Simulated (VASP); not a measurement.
# BeTe (Fm-3m) in VASP: reference runs

Reference runs on BeTe: the cell as given and a disturbed copy.

Program: VASP 6.6.1. These are calculated values, not measurements. Logs are shortened: lines on timing, memory, paths and dates and some standing lists are left out, and cuts for length are marked.

## 1. The crystal as given

The structure is cubic, space group Fm-3m (No. 225). Conventional cell: a = 5.361 Å, b = 5.361 Å, c = 5.361 Å, α = 90.00°, β = 90.00°, γ = 90.00°. Be (site symmetry m-3m) has 6 Te at 2.68 Å as nearest neighbours. Te (site symmetry m-3m) has 6 Be at 2.68 Å as nearest neighbours.

The cell was built by a generator and needn't be a form met in nature.

## 2. Single point, PBE

INCAR reads:

```
SYSTEM = BeTe
PREC     = Accurate       ! precision mode
ENCUT    = 520            ! plane-wave cutoff, eV
EDIFF    = 1E-7           ! SCF threshold, eV
ISMEAR   = -1             ! smearing method
SIGMA    = 0.05           ! smearing width, eV
LREAL    = .False.        ! projectors in reciprocal space
LASPH    = .True.         ! aspherical terms in the spheres
NELM     = 60             ! most SCF steps
ALGO     = Normal         ! electronic algorithm
ISIF     = 2              ! what is computed and relaxed
LWAVE    = .False.        ! write WAVECAR
LCHARG   = .False.        ! write CHGCAR
GGA      = PE             ! functional
NBANDS   = 11             ! bands
```

KPOINTS reads:

```
Automatic mesh
0
Gamma
  9 9 9
  0 0 0
```

POSCAR reads:

```
BeTe
1.0
    0.0000000000      2.6803100000      2.6803100000
    2.6803100000      0.0000000000      2.6803100000
    2.6803100000      2.6803100000      0.0000000000
Be Te
1 1
Direct
    0.5000000000      0.5000000000      0.5000000000
    0.0000000000      0.0000000000      0.0000000000
```

Potentials or basis: VASP PAW PBE potentials, release 64 (Be, Te).

Run with:

```bash
$ cat potpaw_PBE.64/Be/POTCAR potpaw_PBE.64/Te/POTCAR > POTCAR
$ mpirun -np 1 vasp_std > vasp.out
```

OUTCAR:

```text
SYSTEM = BeTe
   PREC = Accurate
   ENCUT = 520
   EDIFF = 1E-7
   ISMEAR = -1
   LREAL = .False.
   LASPH = .True.
   NELM = 60
   ISIF = 2
   GGA = PE

 ion  position               nearest neighbor table
   1  0.500  0.500  0.500-   2 2.68   2 2.68   2 2.68   2 2.68   2 2.68   2 2.68
   2  0.000  0.000  0.000-   1 2.68   1 2.68   1 2.68   1 2.68   1 2.68   1 2.68

  LATTYP: Found a face centered cubic cell.
 ALAT       =     5.3606200000

  Lattice vectors:

 A1 = (   0.0000000000,   2.6803100000,   2.6803100000)
 A2 = (   2.6803100000,   0.0000000000,   2.6803100000)
 A3 = (   2.6803100000,   2.6803100000,   0.0000000000)

Analysis of symmetry for initial positions (statically):
=====================================================================
 Subroutine PRICEL returns:
 Original cell was already a primitive cell.

 Routine SETGRP: Setting up the symmetry group for a
 face centered cubic supercell.

 Subroutine GETGRP returns: Found 48 space group operations
 (whereof 48 operations were pure point group operations)
 out of a pool of 48 trial point group operations.

The static configuration has the point symmetry O_h .

Analysis of symmetry for dynamics (positions and initial velocities):
=====================================================================
 Subroutine PRICEL returns:
 Original cell was already a primitive cell.

 Routine SETGRP: Setting up the symmetry group for a
 face centered cubic supercell.

 Subroutine GETGRP returns: Found 48 space group operations
 (whereof 48 operations were pure point group operations)
 out of a pool of 48 trial point group operations.

The dynamic configuration has the point symmetry O_h .

 Subroutine INISYM returns: Found 48 space group operations
 (whereof 48 operations are pure point group operations),
 and found     1 'primitive' translations

----------------------------------------------------------------------------------------

                                     Primitive cell

  volume of cell :      38.5110

  direct lattice vectors                    reciprocal lattice vectors
     0.000000000  2.680310000  2.680310000    -0.186545586  0.186545586  0.186545586
     2.680310000  0.000000000  2.680310000     0.186545586 -0.186545586  0.186545586
     2.680310000  2.680310000  0.000000000     0.186545586  0.186545586 -0.186545586

  length of vectors
     3.790530753  3.790530753  3.790530753     0.323106433  0.323106433  0.323106433

  position of ions in fractional coordinates (direct lattice)
     0.500000000  0.500000000  0.500000000
     0.000000000  0.000000000  0.000000000

  ion indices of the primitive-cell ions
   primitive index   ion index
                 1           1
                 2           2

----------------------------------------------------------------------------------------

 KPOINTS: Automatic mesh

Automatic generation of k-mesh.
 Grid dimensions read from file:
 generate k-points for:    9    9    9

 Generating k-lattice:

  Cartesian coordinates                     Fractional coordinates (reciprocal lattice)
    -0.020727287  0.020727287  0.020727287     0.111111111  0.000000000  0.000000000
     0.020727287 -0.020727287  0.020727287     0.000000000  0.111111111  0.000000000
     0.020727287  0.020727287 -0.020727287     0.000000000  0.000000000  0.111111111

  Length of vectors
     0.035900715  0.035900715  0.035900715

  Shift w.r.t. Gamma in fractional coordinates (k-lattice)
     0.000000000  0.000000000  0.000000000

 Subroutine IBZKPT returns following result:
 ===========================================

 Found     35 irreducible k-points:

 Following reciprocal coordinates:
            Coordinates               Weight
  0.000000  0.000000  0.000000      1.000000
  0.111111  0.000000  0.000000      8.000000
  0.222222  0.000000  0.000000      8.000000
  0.333333  0.000000  0.000000      8.000000
  0.444444  0.000000  0.000000      8.000000
  0.111111  0.111111  0.000000      6.000000
[... 16 lines left out ...]
 -0.333333  0.333333  0.000000     12.000000
  0.444444  0.444444  0.000000      6.000000
 [... further k-points ...]
   k-points           NKPTS =     35   k-points in BZ     NKDIM =     35   number of bands    NBANDS=     11
   number of dos      NEDOS =    301   number of ions     NIONS =      2
   total plane-waves  NPLWV =  21952
   dimension x,y,z NGX =    28 NGY =   28 NGZ =   28
   dimension x,y,z NGXF=    56 NGYF=   56 NGZF=   56
   ions per type =               1   1
   NGX,Y,Z   is equivalent  to a cutoff of  12.28, 12.28, 12.28 a.u.
   NGXF,Y,Z  is equivalent  to a cutoff of  24.56, 24.56, 24.56 a.u.
 SYSTEM =  BeTe
   PREC   = accura    normal or accurate (medium, high low for compatibility)
   ISTART =      0    job   : 0-new  1-cont  2-samecut
   ICHARG =      2    charge: 1-file 2-atom 10-const
   ISPIN  =      1    spin polarized calculation?
   LNONCOLLINEAR =      F non collinear calculations
   LSORBIT =      F    spin-orbit coupling
   LASPH  =      T    aspherical Exc in radial PAW
   ENCUT  =  520.0 eV  38.22 Ry    6.18 a.u.   7.05  7.05  7.05*2*pi/ulx,y,z
   NELM   =     60;   NELMIN=  2; NELMDL= -5     # of ELM steps
   EDIFF  = 0.1E-06   stopping-criterion for ELM
   LREAL  =      F    real-space projection
   EDIFFG = 0.1E-05   stopping-criterion for IOM
   NSW    =      0    number of steps for IOM
   IBRION =     -1    ionic relax: 0-MD 1-quasi-New 2-CG
   NFREE  =      0    steps in history (QN), initial steepest desc. (CG)
   ISIF   =      2    stress and relaxation
   ISYM   =      2    0-nonsym 1-usesym 2-fastsym
   POTIM  = 0.5000    time-step for ionic-motion
   TEBEG  =    0.0;   TEEND  =   0.0 temperature during run
   PSTRESS=    0.0 pullay stress
   NELECT =       8.0000    total number of electrons
   NUPDOWN=      -1.0000    fix difference up-down
   EMIN   =  10.00;   EMAX   =-10.00  energy-range for DOS
   EFERMI =   0.00;   METHOD = LEGACY
   ISMEAR =    -1;   SIGMA  =   0.05  broadening in eV -4-tet -1-fermi 0-gaus
   EFERMI_NEDOS =   21; number of points for ismear=-14 and -15
   IALGO  =     38    algorithm
   IMIX   =      4    mixing-type and parameters
     AMIX     =   0.40;   BMIX     =  1.00
     AMIX_MAG =   1.60;   BMIX_MAG =  1.00
  volume/ion in A,a.u.               =      19.26       129.94
  Fermi-wavevector in a.u.,A,eV,Ry     =   0.969564  1.832210 12.790215  0.940054
  Thomas-Fermi vector in A             =   2.099627
   LORBIT       =      0    0 simple, 1 ext, 2 COOP (PROOUT), +10 PAW based schemes
   GGA     = PE    functional components
   LHFCALC =     F    Hartree Fock is set to
   AEXX    =    0.0000 exact exchange contribution
   IVDW    =     0    specifies the selected vdW correction
   LEPSILON=     F    determine dielectric tensor
   LRPA    =     F    only Hartree local field effects (RPA)
 non-spin polarized calculation
  energy-cutoff  :      520.00
  volume of cell :       38.51
 maximum number of plane-waves:      1049
   NGX = 15   NGY = 15   NGZ = 15

 number of electron       8.0000000 magnetization

 Free energy of the ion-electron system (eV)
  ---------------------------------------------------
  ext. energy  EPLUGINS =         0.00000000
  ---------------------------------------------------
  free energy    TOTEN  =        -6.60988715 eV

  energy without entropy =       -6.60502884  energy(sigma->0) =       -6.60745799

 E-fermi :   7.2111     XC(G=0):  -9.9593

 val. band max:        7.1740790009   @ k =   0.4444   0.3333   0.0000
 cond. band min:       7.3541276872   @ k =  -0.1111   0.1111   0.0000
 fundamental gap:      0.1800486863
 Fermi energy:         7.2110632922

 k-point     1 :       0.0000    0.0000    0.0000
  band No.  band energies     occupation
      1      -6.1037      2.00000
      2       6.9864      1.97787
      3       6.9864      1.97787
      4       6.9864      1.97787
      5      10.3119      0.00000
      6      13.5313      0.00000
      7      13.5313      0.00000
      8      13.5313      0.00000
      9      14.1033      0.00000
     10      14.1033      0.00000
     11      14.1033      0.00000

 k-point     2 :       0.1111    0.0000    0.0000
  band No.  band energies     occupation
      1      -5.9506      2.00000
      2       5.7939      2.00000
      3       6.9562      1.98784
      4       6.9562      1.98784
      5      10.8703      0.00000
      6      12.7095      0.00000
      7      12.7095      0.00000
      8      13.4202      0.00000
      9      13.9751      0.00000
     10      14.4752      0.00000
     11      14.4752      0.00000

 k-point     3 :       0.2222    0.0000    0.0000
  band No.  band energies     occupation
      1      -5.5100      2.00000
      2       3.7594      2.00000
      3       6.9114      1.99502
      4       6.9114      1.99502
      5      10.8744      0.00000
      6      11.3808      0.00000
      7      11.3808      0.00000
      8      13.2405      0.00000
      9      14.8758      0.00000
     10      15.5228      0.00000
     11      15.5228      0.00000

 k-point     4 :       0.3333    0.0000    0.0000
  band No.  band energies     occupation
      1      -4.8644      2.00000
      2       1.8863      2.00000
      3       6.9225      1.99379
      4       6.9225      1.99379
      5      10.2795      0.00000
      6      10.2795      0.00000
      7      10.4847      0.00000
      8      12.9821      0.00000
      9      16.6325      0.00000
     10      17.1267      0.00000
     11      17.1267      0.00000

 k-point     5 :       0.4444    0.0000    0.0000
  band No.  band energies     occupation
      1      -4.2770      2.00000
      2       0.6533      2.00000
      3       6.9787      1.98102
      4       6.9787      1.98102
      5       9.6407      0.00000
      6       9.6407      0.00000
      7      10.2372      0.00000
      8      12.8251      0.00000
      9      18.5664      0.00000
     10      19.1637      0.00000
     11      19.1637      0.00000
[... 211 lines left out ...]
 k-point    21 :       0.4444    0.3333    0.0000
  band No.  band energies     occupation
      1      -3.8759      2.00000
      2       2.0094      2.00000
      3       3.9364      2.00000
      4       4.5943      2.00000
      5       7.1741      1.35385
      6      11.1340      0.00000
      7      14.8139      0.00000
      8      15.3147      0.00000
      9      17.1031      0.00000
     10      20.5360      0.00000
     11      20.6914      0.00000

 k-point    22 :      -0.4444    0.3333    0.0000
  band No.  band energies     occupation
      1      -3.4946      2.00000
      2       1.6116      2.00000
      3       2.7964      2.00000
      4       4.8119      2.00000
      5       7.6950      0.00013
      6      12.5788      0.00000
      7      13.6803      0.00000
      8      15.0785      0.00000
      9      17.3336      0.00000
     10      18.9166      0.00000
     11      19.8364      0.00000

 k-point    23 :      -0.3333    0.3333    0.0000
  band No.  band energies     occupation
      1      -3.5776      2.00000
      2       1.8388      2.00000
      3       2.2510      2.00000
      4       5.3827      2.00000
      5       8.2984      0.00000
      6      12.3447      0.00000
      7      14.5984      0.00000
      8      14.8059      0.00000
      9      16.9009      0.00000
     10      17.0800      0.00000
     11      18.1502      0.00000

 k-point    24 :       0.4444    0.4444    0.0000
  band No.  band energies     occupation
      1      -3.5230      2.00000
      2       1.4466      2.00000
      3       4.2969      2.00000
      4       4.2969      2.00000
      5       6.4052      2.00000
      6      10.3820      0.00000
      7      15.9756      0.00000
      8      15.9756      0.00000
      9      18.2034      0.00000
     10      20.1618      0.00000
     11      21.8387      0.00000

 [... further k-points ...]

------------------------ aborting loop because EDIFF is reached ----------------------------------------

  FORCE on cell =-STRESS in cart. coord.  units (eV):
  Direction    XX          YY          ZZ          XY          YZ          ZX
  --------------------------------------------------------------------------------------
  -------------------------------------------------------------------------------------
  Total       -0.0049730     -0.0049730     -0.0049730      0.0000000      0.0000000      0.0000000
  in kB       -0.2068904     -0.2068904     -0.2068904      0.0000000      0.0000000      0.0000000
  external PRESSURE =      -0.2068904 kB  Pullay stress =       0.0000000 kB

 VOLUME and BASIS-vectors are now :
 -----------------------------------------------------------------------------
  energy-cutoff  :      520.00
  volume of cell :       38.51
      direct lattice vectors                 reciprocal lattice vectors
     0.000000000  2.680310000  2.680310000    -0.186545586  0.186545586  0.186545586
     2.680310000  0.000000000  2.680310000     0.186545586 -0.186545586  0.186545586
     2.680310000  2.680310000  0.000000000     0.186545586  0.186545586 -0.186545586

 POSITION                                       TOTAL-FORCE (eV/Angst)
 -----------------------------------------------------------------------------------
      2.68031      2.68031      2.68031        -0.000000      0.000000      0.000000
      0.00000      0.00000      0.00000         0.000000     -0.000000     -0.000000
 -----------------------------------------------------------------------------------
    total drift:                               -0.000000      0.000000      0.000000

  FREE ENERGIE OF THE ION-ELECTRON SYSTEM (eV)
  ---------------------------------------------------
  free  energy   TOTEN  =        -6.6098871494 eV

  energy  without entropy=       -6.6050288372  energy(sigma->0) =       -6.60745799
```

It took 28 s on 1 thread of Intel Xeon Platinum 8175M at 2.50GHz (Skylake/Cascade Lake), shared host; peak memory 0.16 GiB.

What came out:

```yaml
Free_energy: -6.6099 eV
Pressure: 0.0 GPa
Band_gap_on_the_k_mesh: none (metal or under the smearing width)
```

Spin-orbit coupling is left out, which matters for the levels of Te.

(Part 1 of 2 ends here.)
